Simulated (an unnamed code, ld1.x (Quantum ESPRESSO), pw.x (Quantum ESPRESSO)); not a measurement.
Si: does the ultrasoft potential hold in the solid?

| Quantity | Value |
| --- | --- |
| Element | silicon (Si) |
| Generator | ld1.x (Quantum ESPRESSO) 7.5 |
| Type | ultrasoft |
| Functional | PBEsol |
| Relativity | scalar-relativistic |
| Frozen core | [Ne] |
| Valence charge | 4 |
| Reference configuration | 3s2 3p2 |
| Partial waves | 3s (bound): rcut 1.40, rcutus 1.85 bohr; 3s channel at 2.1 Ry: rcut 1.40, rcutus 1.85 bohr; 3p (bound): rcut 2.00, rcutus 2.40 bohr; 3p channel at 0.05 Ry: rcut 2.00, rcutus 2.40 bohr; 3d channel at 0.2 Ry: rcut 1.60, rcutus 1.90 bohr |
| Local potential | all-electron potential smoothed inside 1.60 bohr (lloc = -2) |
| Core correction | Bessel-smoothed model core inside 1.00 bohr |
| Augmentation charge | built from norm-conserving waves at rcut, not smoothed further |

Crystal test: fcc Si in pw.x 7.5, no spin, 15³ k-points, Fermi–Dirac smearing 0.01 Ry, cutoffs 40/600 Ry. The reference is all-electron LAPW (unnamed code) with the same functional, mesh and smearing; V0 and B0 come from Birch–Murnaghan fits to the pressures at five volumes. Errors are pseudo minus all-electron; Δ is the rms difference of the E(V) curves that follow from these fits, minima aligned, over ±6 % about the mean V0. Mesh and smearing are coarse, so the numbers serve the comparison and aren't converged zero-temperature values; the lattice is a test structure that the element need not adopt.

All-electron: a0 = 3.832 Å (V0 = 14.07 Å³/atom), B0 = 91.1 GPa.

Question: How far does the potential miss the all-electron equation of state?

Answer: mean pressure error (GPa): -0.03; a0 (Å): 3.832; a0 error (%): -0.01; B0 error (%): -0.2; Δ (meV/atom): 0.1.

```csv
V (Å³/atom),P all-electron (GPa),P pseudo (GPa)
13.301,5.73,5.69
13.651,2.91,2.87
14.001,0.43,0.40
14.351,-1.75,-1.77
14.701,-3.67,-3.68
```

Question: At the middle volume, how do free energy and pressure move when the wave cutoff is lowered (ecutrho held at 600 Ry)?

Answer:

```
cutoff (Ry)  shift of F (meV/atom)  shift of P (GPa)
         18                  +15.4             -0.13
         24                   +2.0             -0.07
         32                   +0.6             +0.02
```

Input at the middle volume:

```
&control
  calculation='scf', prefix='x', pseudo_dir='./', outdir='./tmp', tstress=.true., disk_io='none'
/
&system
  ibrav=0, nat=1, ntyp=1, ecutwfc=40, ecutrho=600, nbnd=9,
  occupations='smearing', smearing='fd', degauss=0.01
/
&electrons
  conv_thr=1e-09, mixing_beta=0.4, electron_maxstep=70
/
ATOMIC_SPECIES
Si 1.0 Si.UPF
CELL_PARAMETERS angstrom
  0.00000000 1.91297673 1.91297673
  1.91297673 0.00000000 1.91297673
  1.91297673 1.91297673 0.00000000
ATOMIC_POSITIONS crystal
Si 0.0000 0.0000 0.0000
K_POINTS automatic
15 15 15 0 0 0
```

```bash
pw.x < Si.scf.in > Si.scf.out
```

Lines of the output:

```
Message from routine setup:
     using ibrav=0 with symmetry is DISCOURAGED, use correct ibrav instead
     lattice parameter (alat)  =       5.1124  a.u.
     unit-cell volume          =      94.4834 (a.u.)^3
     number of electrons       =         4.00
     number of Kohn-Sham states=            9
     kinetic-energy cutoff     =      40.0000  Ry
     charge density cutoff     =     600.0000  Ry
     scf convergence threshold =      1.0E-09
     Exchange-correlation= PBESOL
     number of k points=   120  Fermi-Dirac smearing, width (Ry)=  0.0100
     iteration #  1     ecut=    40.00 Ry     beta= 0.40
     total energy              =     -17.89581085 Ry
     estimated scf accuracy    <       0.00415680 Ry
     iteration #  2     ecut=    40.00 Ry     beta= 0.40
     total energy              =     -17.89525451 Ry
     estimated scf accuracy    <       0.00122857 Ry
     iteration #  3     ecut=    40.00 Ry     beta= 0.40
     total energy              =     -17.89532494 Ry
     estimated scf accuracy    <       0.00000338 Ry
     iteration #  4     ecut=    40.00 Ry     beta= 0.40
     total energy              =     -17.89532519 Ry
     estimated scf accuracy    <       0.00000002 Ry
     iteration #  5     ecut=    40.00 Ry     beta= 0.40
     the Fermi energy is    11.1258 ev
!    total energy              =     -17.89532520 Ry
     estimated scf accuracy    <          4.4E-10 Ry
     smearing contrib. (-TS)   =      -0.00196820 Ry
     The total energy is F=E-TS. E is the sum of the following terms:
     one-electron contribution =       4.92622057 Ry
     hartree contribution      =       0.02659533 Ry
     xc contribution           =     -12.69987269 Ry
     ewald contribution        =     -10.14630021 Ry
     convergence has been achieved in   5 iterations
          total   stress  (Ry/bohr**3)                   (kbar)     P=        4.05
     Message from routine punch:
     Nothing written, as per user request (disk_io='none')
```

The run at the middle volume (120 k-points, 5 iterations) took about 5.3 s on one core of a shared host (Neoverse-V2, 48 threads, 185 GiB, load 26).
